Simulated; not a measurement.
# Puckered SnTe bilayer (AB) in a perpendicular field, part 3 of 4

Aim: how the puckered SnTe bilayer (AB) screens a field along its normal, and what the field does to its bands. A positive field points along +c.

Plane-wave DFT, LDA, built-in PAW (the session's first sound run).

So far, gap along the path (eV): step 3 (atoms held, field 0, start network) 0.323; step 5 (field -0.1 V/Å) 0.322; step 6 (field 0.2 V/Å) 0.319; step 7 (field -0.2 V/Å) 0.319; step 8 (field 0.35 V/Å) 0.313.

### Step 9. Response, atoms held

This step: plane-wave DFT, LDA, built-in PAW; response to a field along the normal, atoms held.

The dipoles give the slope, and the difference of two potentials shows where the field is screened.

Numbers from this step:

```yaml
equivalent_conductor_thickness_p_eps_0ae: 11.56 Å
distance_between_the_outer_atoms: 8.986 Å
```

Table of dipole of the cell by applied field:

| applied field (V/Å) | dipole of the cell (e·Å) |
| --- | --- |
| -0.200 | -0.253 |
| -0.100 | -0.126 |
| 0.000 | 0 |
| 0.100 | 0.126 |
| 0.200 | 0.253 |
| 0.350 | 0.443 |

Local field over the applied field, running mean. From the potentials at -0.1 and 0.1 V/Å; running mean over 2.5 Å. Table of local field over applied field by z:

| z (Å) | local field over applied field |
| --- | --- |
| 4.5 | 0.997 |
| 5.0 | 0.992 |
| 5.5 | 0.976 |
| 6.0 | 0.938 |
| 6.5 | 0.854 |
| 7.0 | 0.708 |
| 7.5 | 0.523 |
| 8.0 | 0.341 |
| 8.5 | 0.186 |
| 9.0 | 0.0728 |
| 9.5 | 0.0229 |
| 10.0 | 0.0193 |
| 10.5 | 0.0221 |
| 11.0 | 0.0165 |
| 11.5 | 0.0171 |
| 12.0 | 0.0391 |
| 12.5 | 0.0698 |
| 13.0 | 0.0869 |
| 13.5 | 0.0899 |
| 14.0 | 0.0867 |
| 14.5 | 0.0690 |
| 15.0 | 0.0382 |
| 15.5 | 0.0168 |
| 16.0 | 0.0167 |
| 16.5 | 0.0222 |
| 17.0 | 0.0192 |
| 17.5 | 0.0235 |
| 18.0 | 0.0753 |
| 18.5 | 0.190 |
| 19.0 | 0.346 |
| 19.5 | 0.528 |
| 20.0 | 0.713 |
| 20.5 | 0.857 |
| 21.0 | 0.939 |
| 21.5 | 0.977 |
| 22.0 | 0.992 |
| 22.5 | 0.997 |

Electrons, planar mean, per unit field. Table of induced electron density by z:

z (Å), induced electron density (e/Å³ per V/Å) and a bar from the least value:
```
      4.5    0.00001 ###############
      5.0    0.00004 ###############
      5.5    0.00011 ###############
      6.0    0.00031 ################
      6.5    0.00080 ##################
      7.0    0.00182 #######################
      7.5    0.00326 #############################
      8.0    0.00362 ##############################
      8.5    0.00105 ###################
      9.0   -0.00025 ##############
      9.5   -0.00001 ###############
     10.0    0.00028 ################
     10.5   -0.00013 ###############
     11.0   -0.00027 ##############
     11.5    0.00026 ################
     12.0    0.00026 ################
     12.5   -0.00070 ############
     13.0   -0.00134 #########
     13.5    0.00002 ###############
     14.0    0.00136 #####################
     14.5    0.00066 ##################
     15.0   -0.00028 ##############
     15.5   -0.00025 ##############
     16.0    0.00028 ################
     16.5    0.00012 ################
     17.0   -0.00029 ##############
     17.5    0.00003 ###############
     18.0    0.00024 ################
     18.5   -0.00113 ##########
     19.0   -0.00364 
     19.5   -0.00322 ##
     20.0   -0.00178 ########
     20.5   -0.00078 ############
     21.0   -0.00030 ##############
     21.5   -0.00010 ###############
     22.0   -0.00004 ###############
     22.5   -0.00001 ###############
```

The smaller of the gaps on the path and on the k-mesh, counted as 0 under 0.03 eV. The gap by applied field:

| applied field (V/Å) | gap (eV) |
| --- | --- |
| -0.200 | 0.319 |
| -0.100 | 0.322 |
| 0.000 | 0.323 |
| 0.100 | 0.322 |
| 0.200 | 0.319 |
| 0.350 | 0.313 |

By hand: between -0.1 and 0.1 V/Å the dipole changes by 0.2528 e·Å, a slope of 1.264 e·Å²/V. A perfect conductor of thickness t has p = ε₀AEt, so t = 180.95 × 1.264 / 19.781 = 11.56 Å (e/ε₀ = 180.95 V·Å, A in Å²).

The induced dipole is that of a conductor 11.56 Å thick.

### Step 10. Relaxing in the field, field 0.1 V/Å

This step: plane-wave DFT, LDA, built-in PAW.

Now the atoms may follow the field. A weak field makes forces of meV/Å to tens of meV/Å, so the force tolerance is set well below the usual one.

Input file input.yaml:

```yaml
crystal:
  lattice:
    - [4.4842619333, 0.0, 0.0]
    - [0.0, 4.4112854889, 0.0]
    - [0.0, 0.0, 26.9855730281]
  atoms:
    - { symbol: Sn, position: [0.0133671746, 0.0, 0.3370959579] }
    - { symbol: Te, position: [0.4881832774, 0.5, 0.3335115393] }
    - { symbol: Te, position: [0.9872998912, 0.0, 0.443281503] }
    - { symbol: Sn, position: [0.5111496567, 0.5, 0.4407546364] }
    - { symbol: Sn, position: [0.0111496567, 0.5, 0.5592453636] }
    - { symbol: Te, position: [0.4872998912, 0.0, 0.556718497] }
    - { symbol: Te, position: [0.9881832774, 0.5, 0.6664884607] }
    - { symbol: Sn, position: [0.5133671746, 0.0, 0.6629040421] }
kpoints:
  mp_grid: { grid: [8, 8, 1] }
hamiltonian:
  xc: lda
scf:
  occupations: { method: fermi_dirac, width: 0.05 }
  convergence: { dr2_threshold: 1.0e-10 }
efield:
  axis: 3
  dipole_correction: true
  ramp_position: 0.9659
  ramp_width: 0.0682
  amplitude: 0.1
relax:
  f_tol: 0.001
  max_steps: 60
output:
  write_potential: true
  write_density: true
  volumetric_format: npy
```

On the command line:

```sh
$ dft run input.yaml --threads 4 --pin off --max-ram 12288MiB --backend cpu --events-out ev --progress --plain --runs-dir out
```

Numbers of over 12 decimals in the logs are rounded to 6 here.

Log:

```text
[...]
Crystal: 8 atoms, lattice volume = 533.811 Å³
Basis set: ecut = 420 eV, 10531 PW (Γ)
Bands: 72, of which v1, the nominal top of the filled ones, is band 60 counted from 1 (59 counted from 0)
Symmetry: 2 space group operations
k-points: 25 of 64 (time reversal used)
[...]
SCF iter  14: F=-50828.317029 eV  HF=-50828.317029 eV  |F-HF|=8.00e-11  |Δ(HF+E_count)|=  1.46e-11  Δρ=3.68e-8  dr2=4.98e-11  ethr=1.00e-12  p=0.126 e·Å  D=4.28e-2 V/Å  ΔV_dip=-1.16 eV  dr2_dipole=1.50e-11  V_vac-E_F(+/−)=4.65/3.36 eV  ⟨swp⟩=7.0  Hψ=8121  notcnv=0
SCF 1 converged in 14 iterations: F = -50828.317029 eV  dr2 = 4.98e-11
[...]
relax step   1: F+E_penalty+E_count = -50828.31702941 eV  Δ(F+E_penalty+E_count) = +0.000e0 eV  max|allowed force component| = 1.534e-2 eV/Å  Δτ_max = 0.0000 Å  (14 SCF iters, accepted)
[...]
SCF iter   9: F=-50828.317072 eV  HF=-50828.317072 eV  |F-HF|=5.82e-11  |Δ(HF+E_count)|=  9.46e-11  Δρ=4.50e-8  dr2=1.29e-11  ethr=1.00e-12  p=0.129 e·Å  D=4.37e-2 V/Å  ΔV_dip=-1.18 eV  dr2_dipole=5.59e-13  V_vac-E_F(+/−)=4.64/3.37 eV  ⟨swp⟩=7.4  Hψ=8784  notcnv=0
SCF 2 converged in 9 iterations: F = -50828.317072 eV  dr2 = 1.29e-11
relax step   2: F+E_penalty+E_count = -50828.31707190 eV  Δ(F+E_penalty+E_count) = -4.249e-5 eV  max|allowed force component| = 1.127e-2 eV/Å  Δτ_max = 0.0042 Å  (9 SCF iters, accepted)
SCF iter   1: F=—  HF=-50828.317093 eV  |F-HF|=—  |Δ(HF+E_count)|=         —  Δρ=4.63e-5  dr2=9.08e-5  ethr=1.93e-6  p=0.129 e·Å  D=4.37e-2 V/Å  ΔV_dip=-1.18 eV  dr2_dipole=5.42e-5  V_vac-E_F(+/−)=4.64/3.37 eV  ⟨swp⟩=2.1  Hψ=2914  notcnv=0  defer=84
[...]
SCF iter   8: F=-50828.317108 eV  HF=-50828.317108 eV  |F-HF|=2.91e-11  |Δ(HF+E_count)|=  3.57e-10  Δρ=7.42e-8  dr2=9.75e-11  ethr=1.00e-12  p=0.128 e·Å  D=4.34e-2 V/Å  ΔV_dip=-1.17 eV  dr2_dipole=1.03e-13  V_vac-E_F(+/−)=4.64/3.37 eV  ⟨swp⟩=7.7  Hψ=9018  notcnv=0
SCF 3 converged in 8 iterations: F = -50828.317108 eV  dr2 = 9.75e-11
relax step   3: F+E_penalty+E_count = -50828.31710759 eV  Δ(F+E_penalty+E_count) = -3.569e-5 eV  max|allowed force component| = 2.143e-3 eV/Å  Δτ_max = 0.0025 Å  (8 SCF iters, accepted)
[...]
relax step   4: F+E_penalty+E_count = -50828.31710780 eV  Δ(F+E_penalty+E_count) = -2.130e-7 eV  max|allowed force component| = 2.388e-3 eV/Å  Δτ_max = 0.0003 Å  (6 SCF iters, accepted)
[...]
relax step   5: F+E_penalty+E_count = -50828.31707102 eV  Δ(F+E_penalty+E_count) = +3.679e-5 eV  max|allowed force component| = 1.076e-2 eV/Å  Δτ_max = 0.0051 Å  (10 SCF iters, rejected (line search))
[...]
relax step   6: F+E_penalty+E_count = -50828.31710178 eV  Δ(F+E_penalty+E_count) = +6.019e-6 eV  max|allowed force component| = 6.103e-3 eV/Å  Δτ_max = 0.0025 Å  (9 SCF iters, rejected (line search))
SCF iter   1: F=—  HF=-50828.317087 eV  |F-HF|=—  |Δ(HF+E_count)|=         —  Δρ=2.67e-5  dr2=2.55e-5  ethr=4.36e-8  p=0.128 e·Å  D=4.32e-2 V/Å  ΔV_dip=-1.17 eV  dr2_dipole=1.48e-5  V_vac-E_F(+/−)=4.64/3.37 eV  ⟨swp⟩=3.2  Hψ=3845  notcnv=0  defer=84
[...]
SCF iter   8: F=-50828.317111 eV  HF=-50828.317111 eV  |F-HF|=1.46e-11  |Δ(HF+E_count)|=  1.46e-11  Δρ=6.46e-8  dr2=3.54e-11  ethr=1.00e-12  p=0.128 e·Å  D=4.34e-2 V/Å  ΔV_dip=-1.17 eV  dr2_dipole=1.02e-13  V_vac-E_F(+/−)=4.64/3.37 eV  ⟨swp⟩=6.4  Hψ=9391  notcnv=0
SCF 7 converged in 8 iterations: F = -50828.317111 eV  dr2 = 3.54e-11
relax step   7: F+E_penalty+E_count = -50828.31711133 eV  Δ(F+E_penalty+E_count) = -3.526e-6 eV  max|allowed force component| = 3.610e-4 eV/Å  Δτ_max = 0.0012 Å  (8 SCF iters, accepted)
[...]
the band table was solved once a step of the walk had ended and its energy, with any forces and stress, was formed, with the checks that follow a solve (8805 applications of the Hamiltonian). They found nothing against the state; the energy, forces and stress were not computed again (output.eigenvalues in the input reference)
[...]
SCF converged after 8 iterations
Free energy (F): -50828.317111 eV
[...]
Internal energy: -50828.316377 eV  (E = F + TS)
E sigma→0 (E₀):  -50828.316744 eV
Entropy (-TS):   -0.000735 eV (-0.092 meV/atom)
Fermi energy:    2.216720 eV
Dipole field:    D = 0.043389 V/Å  (p = 0.127999 e·Å, saw-weighted, corrected)
Work function:   not extracted (applied field tilts the vacuum); planar V_es + V_field profile in the machine report
[...]
--- Forces (eV/Å), atoms counted from 1 ---
  atom   1  Sn    -0.00005165     0.00000000    -0.00005031
  atom   2  Te     0.00003003     0.00000000     0.00020473
  atom   3  Te     0.00002402     0.00000000    -0.00008646
  atom   4  Sn    -0.00002098     0.00000000    -0.00007069
  atom   5  Sn    -0.00035948     0.00000000     0.00032782
  atom   6  Te     0.00030585     0.00000000     0.00002933
  atom   7  Te     0.00007640     0.00000000    -0.00017018
  atom   8  Sn     0.00000818     0.00000000    -0.00020804
  max |Σ_I F_I| component: 2.38e-5 eV/Å
--- Band table (eV; the first three rows and the last of 25) ---
  k-point 0: bands = [... 56 lower, 0.0830, 0.1798, 0.8492, 1.2580, 2.7023, 4.1273, 4.6199, 4.6587, ... 8 higher]
  k-point 1: bands = [... 56 lower, 0.2315, 0.3643, 0.8845, 1.2886, 2.6239, 4.2244, 4.6601, 4.8351, ... 8 higher]
  k-point 2: bands = [... 56 lower, 0.6064, 0.6637, 1.2334, 1.3804, 2.5739, 3.5010, 3.6361, 3.8123, ... 8 higher]
  k-point 24: bands = [... 56 lower, -0.0008, 0.0148, 0.0230, 0.0359, 4.2200, 4.2524, 4.4484, 4.4713, ... 8 higher]
--- Relaxed structure (7 steps of the walk, 5 accepted, 0 SCFs on fresh bases) ---
  F+E_penalty+E_count = -50828.31711133 eV   max|allowed force component| = 3.610e-4 eV/Å
  atoms:
    - { symbol: Sn, position: [0.013401, 0.0, 0.337088] }
    - { symbol: Te, position: [0.488247, 0.5, 0.333504] }
    - { symbol: Te, position: [0.987566, 0.0, 0.443191] }
    - { symbol: Sn, position: [0.511512, 0.5, 0.440860] }
    - { symbol: Sn, position: [0.010700, 0.5, 0.559346] }
    - { symbol: Te, position: [0.487057, 0.0, 0.556624] }
    - { symbol: Te, position: [0.988204, 0.5, 0.666484] }
    - { symbol: Sn, position: [0.513313, 0.0, 0.662902] }
```

The job ended after 2.8 min (4 threads of Arm Neoverse V1, shared host; peak memory 1.3 GiB).

No atom moved by 0.005 Å in the relaxation.

This step gave:

* energy at zero smearing: -50828.3167 eV
* dipole along the normal: 0.1280 e·Å

The relaxation took 7 steps and lowered the energy by 8.2e-5 eV; the largest force on the free atoms ends at 3.6e-4 eV/Å.

The dipole is 0.128 e·Å, and the gap on the mesh 0.394 eV.

### Step 11. Relaxing in the field, field -0.1 V/Å

The opposite sign, again from the field-free geometry; the difference of the two cancels what relaxes without a field.

Edit input.yaml of step 10 so:

```diff
@@ -26,3 +26,3 @@
   ramp_width: 0.0682
-  amplitude: 0.1
+  amplitude: -0.1
 relax:
```

Log:

```text
[...]
Crystal: 8 atoms, lattice volume = 533.811 Å³
Basis set: ecut = 420 eV, 10531 PW (Γ)
Bands: 72, of which v1, the nominal top of the filled ones, is band 60 counted from 1 (59 counted from 0)
Symmetry: 2 space group operations
k-points: 25 of 64 (time reversal used)
[...]
atoms:
    - { symbol: Sn, position: [0.013363, 0.0, 0.337102] }
    - { symbol: Te, position: [0.488199, 0.5, 0.333513] }
    - { symbol: Te, position: [0.987042, 0.0, 0.443381] }
    - { symbol: Sn, position: [0.510692, 0.5, 0.440650] }
    - { symbol: Sn, position: [0.011493, 0.5, 0.559137] }
    - { symbol: Te, position: [0.487569, 0.0, 0.556811] }
    - { symbol: Te, position: [0.988256, 0.5, 0.666493] }
    - { symbol: Sn, position: [0.513385, 0.0, 0.662914] }
[key lines of the parts left out:]
SCF converged after 8 iterations
Free energy (F): -50828.317111 eV
Fermi energy:    2.216723 eV
Dipole field:    D = -0.043396 V/Å  (p = -0.128021 e·Å, saw-weighted, corrected)
```

Wall time 3 min (4 threads); peak memory 1.3 GiB.

No atom moved by 0.005 Å in the relaxation.

This step gave:

* dipole along the normal: -0.1280 e·Å

The relaxation took 8 steps and lowered the energy by 8.2e-5 eV; the largest force on the free atoms ends at 4.3e-4 eV/Å.

The dipole is -0.128 e·Å, and the gap on the mesh 0.393 eV.

### Step 12. Response, atoms relaxed

This step: plane-wave DFT, LDA, built-in PAW; response to a field along the normal, atoms relaxed.

The same analysis on the two relaxed runs holds the ionic part too; their mesh is coarser, so small differences from the held value can come from that.

This step gave:

```
equivalent conductor thickness p/(ε₀AE) : 11.71 Å
```

Dipole of the cell against applied field:

| applied field (V/Å) | dipole of the cell (e·Å) |
| --- | --- |
| -0.1000 | -0.128 |
| 0.1000 | 0.128 |

Local field over the applied field, running mean. From the potentials at -0.1 and 0.1 V/Å; running mean over 2.5 Å. Table of local field over applied field by z:

z (Å), local field over applied field and a bar from the least value:
```
      4.5      0.997 ##############################
      5.0      0.992 ##############################
      5.5      0.976 #############################
      6.0      0.938 ############################
      6.5      0.852 ##########################
      7.0      0.703 #####################
      7.5      0.526 ################
      8.0      0.336 ###########
      8.5      0.189 ######
      9.0      0.080 ###
      9.5      0.030 ##
     10.0     -0.009 #
     10.5      0.025 ##
     11.0     -0.033 
     11.5     -0.026 
     12.0      0.013 #
     12.5      0.061 ###
     13.0      0.071 ###
     13.5      0.123 #####
     14.0      0.069 ###
     14.5      0.058 ###
     15.0      0.011 #
     15.5     -0.029 
     16.0     -0.031 
     16.5      0.024 ##
     17.0     -0.008 #
     17.5      0.031 ##
     18.0      0.082 ###
     18.5      0.192 #######
     19.0      0.341 ###########
     19.5      0.532 ################
     20.0      0.708 ######################
     20.5      0.855 ##########################
     21.0      0.939 ############################
     21.5      0.977 #############################
     22.0      0.992 ##############################
     22.5      0.997 ##############################
```

Electrons, planar mean, per unit field. The induced electron density by z:

z (Å), induced electron density (e/Å³ per V/Å) and a bar from the least value:
```
      4.5     0.0000 ###############
      5.0     0.0000 ###############
      5.5     0.0001 ###############
      6.0     0.0003 ################
      6.5     0.0008 #################
      7.0     0.0018 ##################
      7.5     0.0034 #####################
      8.0     0.0041 ######################
      8.5     0.0034 #####################
      9.0     0.0006 ################
      9.5    -0.0030 ##########
     10.0    -0.0004 ###############
     10.5     0.0000 ###############
     11.0    -0.0018 ############
     11.5     0.0001 ###############
     12.0     0.0091 ##############################
     12.5    -0.0066 ####
     13.0    -0.0022 ############
     13.5     0.0000 ###############
     14.0     0.0021 ###################
     14.5     0.0061 #########################
     15.0    -0.0094 
     15.5     0.0007 ################
     16.0     0.0016 ##################
     16.5     0.0000 ###############
     17.0     0.0004 ################
     17.5     0.0029 ####################
     18.0    -0.0007 ##############
     18.5    -0.0033 ##########
     19.0    -0.0041 #########
     19.5    -0.0034 ##########
     20.0    -0.0018 ############
     20.5    -0.0008 ##############
     21.0    -0.0003 ###############
     21.5    -0.0001 ###############
     22.0     0.0000 ###############
     22.5     0.0000 ###############
```

The induced dipole is that of a conductor 11.71 Å thick.

(Continued in part 4 of 4.)

[Logs are printed without paths, hosts, clocks, repeated set-up lines and the standing remarks that a program may print on its own settings, such as how far it seeks lower states.]

[Hosts, paths, dates, database ids (printed as entryN), source tags and the programs' standing remarks are cut or masked in the printed files.]

[Maps of the electrostatic potential energy from the program leave out the sawtooth potential of an applied field or a dipole correction, so their vacuum need not be flat; planar profiles and work functions include it.]
